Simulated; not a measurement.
The calculation used DFT PBE, scalar-relativistic, plane waves, PAW. Several structures of Sn2As3 were relaxed, and the powder pattern of one of them was computed from 10° to 70° in 2θ (λ = 1.5406 Å; lines under 1 % are left out).

Cu Kα1 powder pattern (kinematic, no thermal factors).
```
2θ (°)  relative intensity
 10.28                  11
 20.63                  21
 22.64                  10
 24.91                  95
 30.82                   1
 31.17                  39
 32.23                  17
 33.91                  90
 38.58                 100
 38.86                  52
 41.98                   8
 45.44                  12
 46.22                  54
 48.21                  22
 51.12                   7
 52.06                   2
 53.20                   2
 53.21                  23
 53.89                   2
 56.80                  28
 58.53                   5
 61.93                  26
 63.58                  13
 64.20                   9
 67.43                  17
 69.01                  14
 69.78                  13
```

**Question.** Which structure gives it?
A.

```
Sn As
1.0
     3.89732    0.00000    0.00000
    -1.94866    3.37518    0.00000
     0.00000    0.00000    9.68555
Sn As
2 3
Direct
  0.66667 0.33333 0.81775
  0.33333 0.66667 0.18225
  0.66667 0.33333 0.42938
  0.33333 0.66667 0.57062
  0.00000 0.00000 0.00000
```

B.

```
Sn As
1.0
     4.87434    0.00000    0.00000
     0.00000    3.83893    4.28985
     0.00000   -3.83893    4.28985
Sn As
2 3
Direct
  0.00000 0.48198 0.48198
  0.50000 0.75322 0.75322
  0.50000 0.23197 0.71267
  0.50000 0.71267 0.23197
  0.50000 0.27994 0.27994
```

C.

```
Sn As
1.0
     3.92513    0.00000    0.00000
     0.00000    3.92513    0.00000
     0.00000    0.00000    8.60210
Sn As
2 3
Direct
  0.00000 0.00000 0.70127
  0.50000 0.50000 0.27362
  0.50000 0.00000 0.95999
  0.00000 0.50000 0.95999
  0.00000 0.00000 0.37514
```

**Answer.** C. Its strongest line, at 2θ = 38.58°, has d = λ/(2 sin θ) = 2.332 Å and is the (1 1 2) reflection of the conventional P4mm cell with a = 3.925 Å, c = 8.602 Å. The others have their strongest lines at 32.3° (A); 36.4° (B).

The cells needn't be stable.
